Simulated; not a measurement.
Method: DFT PBE, scalar-relativistic, plane waves, PAW. Settings: cutoff 420 eV, Γ-centred meshes spaced at most about 0.3 Å⁻¹, and about 0.25 Å⁻¹ or finer for metals (2π included), Gaussian smearing. No spin polarisation.

All energies are static (0 K, no zero-point motion).

Task: Order these relaxed structures of HfTe3W3 by energy, lowest first, with the energy over the lowest of them.
A.

```xyz
7
Lattice="5.5045 0.0000 0.0000 -2.7523 4.7671 0.0000 0.0000 0.0000 8.9935" Properties=species:S:1:pos:R:3 pbc="T T T"
Hf    0.0000    0.0000    1.0823
Te    0.0000    3.1780    2.1601
Te    2.7523    1.5890    6.5806
Te    0.0000    3.1780    6.6579
W     1.4242    2.3558    8.8581
W     2.7523    0.0555    8.8581
W     4.0803    2.3558    8.8581
```

B.

```xyz
14
Lattice="8.5692 0.0000 0.0000 -4.2846 7.4212 0.0000 0.0000 0.0000 4.6933" Properties=species:S:1:pos:R:3 pbc="T T T"
Hf    4.2846    2.4737    1.1733
Hf    0.0000    4.9474    3.5200
Te   -0.9183    3.1784    1.1733
Te    1.9912    5.0367    1.1733
Te   -1.0729    6.6273    1.1733
Te    2.2934    2.3845    3.5200
Te    5.3575    0.7939    3.5200
Te    5.2029    4.2428    3.5200
W     7.0794    0.4703    1.1733
W     4.6223    5.8958    1.1733
W     1.1522    1.0551    1.1733
W    -0.3377    1.5254    3.5200
W     3.1324    6.3661    3.5200
W    -2.7948    6.9509    3.5200
```

Result: B (0 meV/atom), A (188 meV/atom). Forms: B P6_3/m; A P3m1. Counting Te atoms around Hf and W (those within 1.25 times the shortest such distance or 1.15 times the sum of covalent radii; a plus sign parts nearer from farther groups): B has Hf 6+3, W 4; A has Hf 3, W 3. Both come from invented guesses. Even the lowest of the cells shown lies +0.21 eV/atom against the elements.

Weakly bound directions are ill-defined at this level, which has no dispersion term (P3m1), and this can change margins and order among such cells. These runs have no spin–orbit coupling, which can matter for Hf, Te and W. Cells relaxed within their symmetry can be saddle points. Some structure types and database cells were kept out of the candidates from the start, so a known form may be missing.
